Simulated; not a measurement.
Mg started on a Zn site in spinel ZnGa2O4, 14 atoms, charge 0

A calculation with the program (PAW, plane waves); the settings stand in the input.

Input file:

```yaml
crystal:
  lattice:
    - [0.000000, 4.170008, 4.170008]
    - [4.170008, 0.000000, 4.170008]
    - [4.170008, 4.170008, 0.000000]
  atoms:
    - { symbol: Mg, position: [0.125953, 0.122036, 0.107743] }
    - { symbol: Zn, position: [0.864500, 0.892243, 0.867559] }
    - { symbol: Ga, position: [0.484928, 0.530033, 0.505283] }
    - { symbol: Ga, position: [0.532185, 0.495814, 0.999189] }
    - { symbol: Ga, position: [0.503878, 0.993383, 0.523659] }
    - { symbol: Ga, position: [0.998869, 0.503536, 0.475886] }
    - { symbol: O, position: [0.282337, 0.266899, 0.232281] }
    - { symbol: O, position: [0.214951, 0.314210, 0.718371] }
    - { symbol: O, position: [0.255953, 0.685869, 0.270661] }
    - { symbol: O, position: [0.740673, 0.238423, 0.250180] }
    - { symbol: O, position: [0.757882, 0.728211, 0.269907] }
    - { symbol: O, position: [0.713794, 0.760531, 0.726678] }
    - { symbol: O, position: [0.737381, 0.289065, 0.745760] }
    - { symbol: O, position: [0.296001, 0.773438, 0.715093] }
kpoints:
  mp_grid: { grid: [2, 2, 2], shift: [0.5, 0.5, 0.5] }
hamiltonian:
  xc: pbesol
magnetization:
  spin_polarized: true
  initial_magnetization: 8
scf:
  occupations: { method: fixed }
  max_iter: 70
output:
  forces: true
  eigenvalues: true
  stress: true
```

Command:

```sh
dft run in.yaml --threads 8 --pin off --max-ram 13300MiB --runs-dir r --events-out ev --progress --plain
```

The output:

```
Error: inconsistent input (scf.occupations.method, magnetization): a σ = 0 step fill (method: fixed, or a smearing width below the step floor) with no hard lock on the total moment puts the same N_el/2 bands in each spin channel, which gives a total moment of zero, but the starting moments sum to +8.0000 μB; make the starting moments (crystal.atoms[].spin / magnetization.per_species / magnetizatio
```

The program refused the input.

The PBEsol single point behind this (14 atoms in its input) lasted 0.1 s of wall time on 8 threads of Arm Neoverse V2. The host was shared, so the time is rough. The program was a development build.
